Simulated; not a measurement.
The calculation used DFT PBE, scalar-relativistic, plane waves, PAW. All cells share a 420 eV cutoff and Γ-centred k meshes spaced about 0.3 Å⁻¹ or finer (0.25 for metals, 2π included). No spin polarisation.

All energies are static (0 K, no zero-point motion).

Two relaxed structures of SiB₅:

1. Space group C2/m (No. 12), monoclinic, a = 8.639 Å, b = 5.974 Å, c = 5.160 Å, β = 125.7°. Around Si lie 7 B at 2.09–2.18 Å; B on a site of symmetry m has 5 B at 1.69–1.80 Å and 1 Si at 2.17 Å; B on a site of symmetry 1 has 5 B at 1.72–1.93 Å and 1 Si at 2.18 Å; B on a second site of symmetry 1 has 4 B at 1.70–1.84 Å and 2 Si at 2.09–2.11 Å.

2. Space group P-6m2 (No. 187), hexagonal, a = 2.831 Å, c = 7.363 Å. Si is surrounded by 2 B at 2.04 Å; B on a site of symmetry 3m has 7 B at 1.79–1.87 Å; B on a second site of symmetry 3m has 1 B at 1.64 Å, 3 B at 1.79 Å and 1 Si at 2.04 Å; B on a site of symmetry -6m2 has 2 B at 1.64 Å and 6 B at 1.87 Å.

Question: Which is lower in energy, and by how much?

Answer: Cell 1 is lower, by 154 meV/atom. Cell 1 has space group C2/m (No. 12), 9.0 Å³/atom and no gap on its mesh; cell 2 has space group P-6m2 (No. 187), 8.5 Å³/atom and no gap. Counting B atoms around Si (those within 1.25 times the shortest such distance or 1.15 times the sum of covalent radii, 1.27 where that leaves under three), cell 1 has Si 7 and cell 2 has Si 2. Cell 1 holds B–B bonds in all directions (shortest 1.69 Å); cell 2 holds B–B nets (shortest 1.64 Å). The lower one is the more open, so pressure narrows the difference. Even the lower one lies +0.12 eV/atom against the reference forms of the elements (uncorrected), so neither is stable at this level. Both come from trial cells of a structure search.

With atoms moved at random, cell 1 came back. Cell 2 had no clear such test and can be a saddle point.

Wall times, where recorded: PBE cell relaxation (2 runs, 6 to 12 atoms), 36 s to 3.6 min each on one thread; PBE phonon run, 8 min on 3 threads. They ran on AMD EPYC 7R43 (Zen 3). Launch command of the longest: `dft run input.yaml --threads 3 --pin off --max-ram 7680MiB --backend cpu --events-out ev --progress --plain --runs-dir out`. Each time covers all that its run computed. The hosts were shared, and the program was a development build.
